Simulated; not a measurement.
The elements of this relaxed trial crystal are hidden behind letters.

```
lattice vectors (Å)
  -1.6681    1.6681    5.5390
   1.6681   -1.6681    5.5390
   1.6681    1.6681   -5.5390
fractional positions
X 0.7500 0.2500 0.5000
X 0.0000 0.0000 0.0000
Z 0.3319 0.8319 0.5000
Z 0.4181 0.4181 0.0000
Z 0.5819 0.5819 0.0000
Z 0.1681 0.6681 0.5000
```

The calculation used DFT PBE, scalar-relativistic, plane waves, PAW. Plane waves to 420 eV, a 14×14×14 mesh through Γ for the 6-atom cell and 0.10 eV Gaussian smearing; no spin polarisation.

| Item | Value |
| --- | --- |
| Space group | I4_1/amd (No. 141) |
| Conventional cell | a = 3.336 Å, c = 11.078 Å |
| Volume per atom | 10.27 Å³ |
| Density | 6.08 g/cm³ |
| Energy over the elements | −0.96 eV/atom |
| Gap on the 14×14×14 mesh of the 6-atom cell | 0 eV (the bands overlap slightly) |

Energies are uncorrected and count from the elements' standard states at the same level.

Question: X is a d-block element of period 5 and Z is a p-block element of period 2. Which elements are they?

Answer: X = Zr, Z = B, so the formula is ZrB2, here in the ThSi2 type. Density times volume gives a mean mass of 6.08 × 10.27/1.6605 = 37.6 u per atom, and this set has 37.6 u. Around Zr lie 12 B at 2.50–2.53 Å; around B lie 3 B at 1.81–1.92 Å and 6 Zr at 2.50–2.53 Å. Other sets within the hints have nearly the same mass, so mass alone doesn't settle it; this one was computed.

The zero gap may come from the functional, which often closes small gaps, or the cell may be a true semimetal. Symmetry constrained the relaxation, so the result can be a saddle point. Another cell of the same search, in P6/mmm, lies 58 meV/atom lower, so this cell isn't the stable form at this level.

Wall times, where recorded: PBE single point (6 atoms), 20 s; PBE cell relaxation (3 runs, 3 to 6 atoms), 12 s to 1.7 min each. They ran on one thread of Arm Neoverse V2. Launch command: `dft run input.yaml --threads 1 --pin off --max-ram 2560MiB --backend cpu --events-out ev --progress --plain --runs-dir out`. This isn't a like-for-like benchmark. The hosts were shared with other jobs. The program was a development build.
